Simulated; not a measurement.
# ZrSi3 (AuCu3-type structure)

Computed with an electronic-structure code (plane waves, PAW, 420 eV cutoff): PBE, scalar-relativistic, no spin polarisation, Γ-centred 8×8×8 mesh, 0.05 eV Gaussian smearing. The datasets are the program's generated set soft_2.

```
Zr Si
1.0
     3.98994    0.00000    0.00000
     0.00000    3.98994    0.00000
     0.00000    0.00000    3.98994
Zr Si
1 3
Direct
  0.00000 0.00000 0.00000
  0.00000 0.50000 0.50000
  0.50000 0.50000 0.00000
  0.50000 0.00000 0.50000
```

The start was a prototype's sites filled with these elements, not a measured cell.

Cell and atoms are those of this level's equilibrium.

The cell has space group Pm-3m (read at 0.01 Å). In it the stress is 0.00, 0.00, 0.00, 0.00, 0.00, 0.00 GPa and the largest force component 0.000 eV/Å. Each change below starts from this cell, without further relaxation. Stress is in GPa, positive in compression, in the order xx, yy, zz, yz, xz, xy; energies are counted from the cell above and are free energies with the smearing's entropy, which match forces and stress in a metal.

Q: What happens when atom 2 (Si) is moved by 0.08 Å along y?

A: The energy changes by 18.2 meV per cell, and the force on it along the shift is -0.457 eV/Å (−F/u = 5.71 eV/Å²). Stress: 0.10, 0.17, 0.34, 0.00, 0.00, 0.00.
```tsv
atom	Fx (eV/Å)	Fy	Fz
Zr1	0.000	0.358	0.000
Si2	0.000	-0.457	0.000
Si3	0.000	0.032	0.000
Si4	0.000	0.067	0.000
```
In a harmonic crystal the energy would rise by −½F·u = ½ × 5.71 × 0.08² eV = 18.3 meV, which matches.

Q: One atom was moved along a Cartesian axis, and these forces appeared. Which atom, and about how far?
| atom | Fx (eV/Å) | Fy | Fz |
| --- | --- | --- | --- |
| Zr1 | 0.000 | -0.114 | 0.000 |
| Si2 | 0.000 | 0.042 | 0.000 |
| Si3 | 0.000 | 0.042 | 0.000 |
| Si4 | 0.000 | 0.030 | 0.000 |

A: Atom 4 (Si) is moved by 0.05 Å along y; the energy changes by -0.8 meV per cell.

Q: What stress follows from an engineering strain of 3 % in xy, atoms carried along?

A: 0.26, 0.26, -0.19, 0.00, 0.00, -1.37 GPa; the energy changes by 7.0 meV per cell.
The change of the stress over the strain gives a clamped-atom stiffness of about 46 GPa for this component.
In a harmonic crystal the energy would rise by V(½Cε² − σ₀ε), with σ₀ the stress of the unstrained cell, = 8.2 meV, close to the run's value; the rest is anharmonic or numerical.

Q: What stress follows from an engineering strain of -1 % in yy, atoms carried along?

A: 1.07, 1.51, 1.07, 0.00, 0.00, 0.00 GPa; the energy changes by 2.8 meV per cell.
The change of the stress over the strain gives a clamped-atom stiffness of about 151 GPa for this component, a secant value that lies under the elastic constant in tension and over it in compression, by several per cent for each per cent of strain.
In a harmonic crystal the energy would rise by V(½Cε² − σ₀ε), with σ₀ the stress of the unstrained cell, = 3.0 meV, close to the run's value; the rest has the sign of the anharmonic part, which a secant stiffness overstates.

Q: All atoms and the cell are disturbed at random:
```
CELL_PARAMETERS angstrom
4.02891 0.03227 -0.03548
0.03227 4.03155 0.01270
-0.03548 0.01270 4.06962
ATOMIC_POSITIONS crystal
Zr 0.99457 0.99418 0.00716
Si 0.99321 0.55379 0.44143
Si 0.48766 0.43686 0.98101
Si 0.52455 0.01516 0.57040
```
Give the energy change, the stress and the forces.

A: 905.8 meV per cell; stress 2.11, 3.08, 3.32, -3.14, 2.74, -1.00 GPa.
```
atom  Fx (eV/Å)      Fy      Fz
 Zr1      0.748   0.286  -0.092
 Si2      0.085  -1.682   1.728
 Si3      0.070   1.823   0.421
 Si4     -0.903  -0.426  -2.057
```

Q: All atoms and the cell are disturbed at random:
```
CELL_PARAMETERS angstrom
4.00849 -0.00390 0.03550
-0.00390 4.01822 0.02074
0.03550 0.02074 4.00859
ATOMIC_POSITIONS crystal
Zr 0.01674 0.05974 0.03814
Si 0.98120 0.50772 0.46998
Si 0.51476 0.46720 0.96103
Si 0.48730 0.96535 0.53085
```
Give the energy change, the stress and the forces.

A: 406.6 meV per cell; stress 2.20, 5.59, 1.72, 4.86, -0.28, 0.87 GPa.
| atom | Fx (eV/Å) | Fy | Fz |
| --- | --- | --- | --- |
| Zr1 | -0.230 | -2.192 | -0.844 |
| Si2 | -0.222 | 0.980 | 1.459 |
| Si3 | -0.041 | 1.678 | -0.401 |
| Si4 | 0.494 | -0.467 | -0.214 |

Time and hardware: 7 timed runs behind this (PBE single point; inputs of 4 atoms) needed 2 to 13 s of wall time each (median 7.8 s), on 2 threads of Arm Neoverse V2. Launch command: `dft run input.yaml --threads 2 --pin off --max-ram 2662MiB --backend cpu --events-out ev --progress --plain --runs-dir out`. The hosts were shared with other jobs. The program was a development build.
